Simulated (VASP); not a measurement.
**SiGe in VASP 6.6.1, single-point calculation**

INCAR

```
SIGMA = 0.02
NBANDS = 16
LWAVE = .FALSE.
NELM = 97
PREC = Accurate
LASPH = .TRUE.
GGA = PE
ALGO = All
ISMEAR = -1
EDIFF = 1E-7
LCHARG = .FALSE.
ISIF = 2
NELECT = 18.02
ENCUT = 520
IBRION = -1
LREAL = Auto
NSW = 0
```

KPOINTS

```
KPOINTS created by Atomic Simulation Environment
0
Gamma
8 8 8
0 0 0
```

POSCAR

```
Ge Si
 1.0000000000000000
     0.0000000000000000    2.8277779008000001    2.8277779008000001
     2.8277779008000001    0.0000000000000000    2.8277779008000001
     2.8277779008000001    2.8277779008000001    0.0000000000000000
 Ge  Si
   1   1
Cartesian
  0.0000000000000000  0.0000000000000000  0.0000000000000000
  1.4138889504000001  1.4138889504000001  1.4138889504000001
```

The recommended PBE PAW datasets give the neutral cell 18 valence electrons.

Command

```
mpirun -np 1 vasp_std
```

**Question.** Predict the outcome of this run.

**Answer.** It converged. Results: pressure -1.5 GPa.

OSZICAR

```
N       E                     dE             d eps       ncg     rms           ort
DAV:   1     0.910210742866E+02    0.91021E+02   -0.93118E+03   464   0.265E+03
DAV:   2     0.135812814976E+01   -0.89663E+02   -0.85975E+02   464   0.459E+02
DAV:   3    -0.959941537739E+01   -0.10958E+02   -0.10929E+02   464   0.897E+01
DAV:   4    -0.987230097760E+01   -0.27289E+00   -0.27285E+00   464   0.144E+01
DAV:   5    -0.987810362425E+01   -0.58026E-02   -0.58025E-02   464   0.248E+00
SDA:   6    -0.973863159127E+01    0.13947E+00   -0.58025E-02   464   0.765E-01   0.000E+00
CGA:   7    -0.976200668909E+01   -0.23375E-01   -0.23341E-01   464   0.291E-01   0.298E-03
CGA:   8    -0.976692008652E+01   -0.49134E-02   -0.49139E-02   464   0.480E-02   0.819E-04
CGA:   9    -0.976899518134E+01   -0.20751E-02   -0.20791E-02   464   0.108E-02  -0.183E-04
CGA:  10    -0.976935273018E+01   -0.35755E-03   -0.35817E-03   464   0.313E-03  -0.573E-05
CGA:  11    -0.976942285235E+01   -0.70122E-04   -0.70179E-04   464   0.708E-04   0.410E-05
CGA:  12    -0.976944138157E+01   -0.18529E-04   -0.18535E-04   464   0.803E-05  -0.300E-06
CGA:  13    -0.976944383264E+01   -0.24511E-05   -0.24520E-05   464   0.171E-05  -0.162E-07
CGA:  14    -0.976944418004E+01   -0.34740E-06   -0.35782E-06   464   0.350E-06   0.296E-06
CGA:  15    -0.976944429812E+01   -0.11808E-06   -0.11635E-06   464   0.865E-07   0.464E-07
SDA:  16    -0.976944433042E+01   -0.32305E-07   -0.47779E-07   464   0.113E-06  -0.659E-07
   1 F= -.97694443E+01 E0= -.97691184E+01  d E =-.651796E-03
```

The cell is charged and sits in a uniform background.

On sound settings PBE gives a gap of 0.68 eV on its mesh and a pressure of -2.2 GPa for the intended cell.

The VASP run behind this (2 atoms in its input) needed 41 s of wall time on one MPI rank of Intel Xeon Platinum 8488C. The host was shared, so the time is rough.
